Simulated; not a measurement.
Structure search for Ru₂F

These are results of DFT PBE, scalar-relativistic, plane waves, PAW, not measurements. All cells share a 420 eV cutoff and Γ-centred k meshes spaced at most about 0.3 Å⁻¹ (about 0.25 or finer for metals, 2π included). No spin polarisation.

The zero of energy is the elements' standard structures at the same level (F₂ as a molecule); no fitted shifts are applied.

All energies are static (0 K, no zero-point motion). Larger cells and other orderings weren't all tried, so the list isn't exhaustive. The k mesh leaves some 4 meV/atom of noise in the energy of each metallic cell. In C2/m, P-3m1, P6/mmm, Fm-3m, I4/mmm an odd number of electrons in the primitive cell allows no gap without spin; a larger cell or a magnetic state could open one. A magnetic state wasn't ruled out in cells without spin, among them P2_1/m, C2/m.

Invented guesses were relaxed alike, and ends that match in structure were merged. ΔE counts from the first row. Coordination counts F atoms around Ru (those within 1.25 times the shortest such distance or 1.15 times the sum of covalent radii; a plus sign parts nearer from farther groups; the shortest distance is added where it is long for a bond; a slash parts the counts of unlike sites). The ends were matched against large subsets of the Crystallography Open Database and the Materials Project, so a missing match doesn't prove that a structure is unreported.

```tsv
#	reached from	type and space group	atoms	Å³/atom	coordination	ΔE (meV/atom)	gap on mesh (eV)	in databases
1	a relaxed cell, shaken at random and relaxed again	P2_1/m (No. 11)	6	13.5	Ru 1/3	0	0.00	no match
2	a relaxed cell, shaken at random and relaxed again	C2/m (No. 12)	3	13.1	Ru 3 from 2.4 Å	21	0.00	no match
3	TmMg2 type (P-3m1)	P-3m1 (No. 164)	3	12.5	Ru 3+3 from 2.4 Å	170	0.00	no match
4	HoSi2 type (P6/mmm)	P6/mmm (No. 191)	3	13.3	Ru 6 from 2.8 Å	477	0.00	no match
5	CeCo2 type (Fd-3m)	Fd-3m (No. 227)	6	15.1	Ru 6 from 3.0 Å	1033	0.00	no match
6	random cell	anti-fluorite, Fm-3m (No. 225)	3	13.7	Ru 4	1192	0.00	no match
7	TiH2 type (I4/mmm)	I4/mmm (No. 139)	3	13.7	Ru 4	1194	0.00	no match
```

The lowest: Space group P2_1/m (No. 11), monoclinic, a = 4.911 Å, b = 2.679 Å, c = 6.387 Å, β = 104.9°. Ru on its first site has 3 F at 2.21–2.33 Å, 1 Ru at 2.28 Å, 2 Ru at 2.44 Å and 2 Ru at 2.68 Å; Ru on its second site has 1 F at 2.27 Å, 1 Ru at 2.28 Å, 4 Ru at 2.68–2.70 Å and 2 Ru at 2.99 Å; F has 4 Ru at 2.21–2.33 Å and 4 F at 2.59–2.68 Å. Its energy over the elements is −0.10 eV/atom. Whether it is stable depends on the other phases of the system, which aren't compared here. An observed structure of this formula, if there is one, may be missing.

```
CELL_PARAMETERS angstrom
4.91073 0.00000 0.00000
0.00000 2.67867 0.00000
-1.64746 0.00000 6.17091
ATOMIC_POSITIONS crystal
Ru 0.79975 0.75000 0.90160
Ru 0.21916 0.25000 0.45877
Ru 0.20025 0.25000 0.09840
Ru 0.78084 0.75000 0.54123
F 0.39697 0.25000 0.82388
F 0.60303 0.75000 0.17612
```

The second: Space group C2/m (No. 12), monoclinic, a = 6.796 Å, b = 2.667 Å, c = 4.464 Å, β = 103.0°. Ru is surrounded by 1 Ru at 2.33 Å, 3 F at 2.45–2.46 Å, 2 Ru at 2.48 Å and 2 Ru at 2.67 Å; F is surrounded by 6 Ru at 2.45–2.46 Å and 2 F at 2.67 Å. Counting F atoms around Ru, the first has Ru 1/3 and the second has Ru 3 from 2.4 Å. Shaken at random and relaxed again, row 3 came back. Shaken at random and relaxed again, row 4 falls into row 1, 0.48 eV/atom lower, so it is a saddle point or a shallow minimum. Shaken at random and relaxed again, row 6 falls into row 2, 1.17 eV/atom lower, so it is a saddle point or a shallow minimum. Cells without such a test can be saddle points. Some types were kept out of the candidates beforehand, so the set may lack a known form.
